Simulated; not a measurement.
The calculation used DFT PBE, scalar-relativistic, plane waves, PAW. The screen uses 420 eV, coarse Γ-centred meshes (up to 0.6 Å⁻¹ on the start cell), Gaussian smearing of 0.15 eV, tolerances of 0.08 eV/Å and 0.8 GPa and 16 steps at most, with the symmetry of each start kept. No spin polarisation. Energies are free energies per atom, good to about 0.1 eV/atom between metallic cells, end volumes are rough, and groups of ends are read at 0.1 Å.

Two unrelaxed guesses for Na3GeBH2:

Cell 1.

Space group P6/mmm (No. 191). a = 5.200 Å, b = 5.200 Å, c = 4.478 Å, α = 90.00°, β = 90.00°, γ = 120.00°
```json
{"atom": "Na", "site": "3f", "symmetry": "mmm", "x": "0.5000", "y": "0.0000", "z": "0.0000"}
{"atom": "Ge", "site": "1b", "symmetry": "6/mmm", "x": "0.0000", "y": "0.0000", "z": "0.5000"}
{"atom": "B", "site": "1a", "symmetry": "6/mmm", "x": "0.0000", "y": "0.0000", "z": "0.0000"}
{"atom": "H", "site": "2c", "symmetry": "-6m2", "x": "0.3333", "y": "0.6667", "z": "0.0000"}
```

Cell 2.

Space group R-3m:H (No. 166). a = 6.203 Å, b = 6.203 Å, c = 9.698 Å, α = 90.00°, β = 90.00°, γ = 120.00°
```json
{"atom": "Na", "site": "9e", "symmetry": ".2/m", "x": "0.1667", "y": "0.3333", "z": "0.3333"}
{"atom": "Ge", "site": "3a", "symmetry": "-3m", "x": "0.0000", "y": "0.0000", "z": "0.0000"}
{"atom": "B", "site": "3b", "symmetry": "-3m", "x": "0.3333", "y": "0.6667", "z": "0.1667"}
{"atom": "H", "site": "6c", "symmetry": "3m", "x": "0.3333", "y": "0.6667", "z": "0.3998"}
```

Problem. Compare their energies before and after the relaxation.

Solution. As given, cell 2 is lower by 0.49 eV/atom. Relaxed, cell 1 is lower by 0.50 eV/atom, so the order turns round. Cell 1 goes from P6/mmm at 15.0 Å³/atom to P6/mmm at 22.1 Å³/atom and gains 1.21 eV/atom. Cell 2 goes from R-3m at 15.4 Å³/atom to R-3m at 18.8 Å³/atom and gains 0.22 eV/atom. The closest pair in cell 1 goes from Na–H at 1.50 Å to Ge–B at 1.85 Å. The closest pair in cell 2 goes from Na–H at 1.90 Å to B–H at 2.13 Å. At the end: the shortest distance is 1.85 Å (Ge–B) in cell 1 and 2.13 Å (B–H) in cell 2. The lowest end among all the guesses of this search lies 0.24 eV/atom under the better of the two.

With hydrogen, zero-point motion can shift such differences by 10 meV/atom or more.

Timing: of two of the runs behind this (PBE cell relaxation; inputs of 7 atoms), the shorter needed 20 s of wall time and the longer 40 s, on one thread of Intel Xeon at 2.7 GHz. Launch command: `dft run input.yaml --threads 1 --pin off --max-ram 2560MiB --backend cpu --events-out ev --progress --plain --runs-dir out`. The hosts were shared, so the times are rough. The program was a development build.
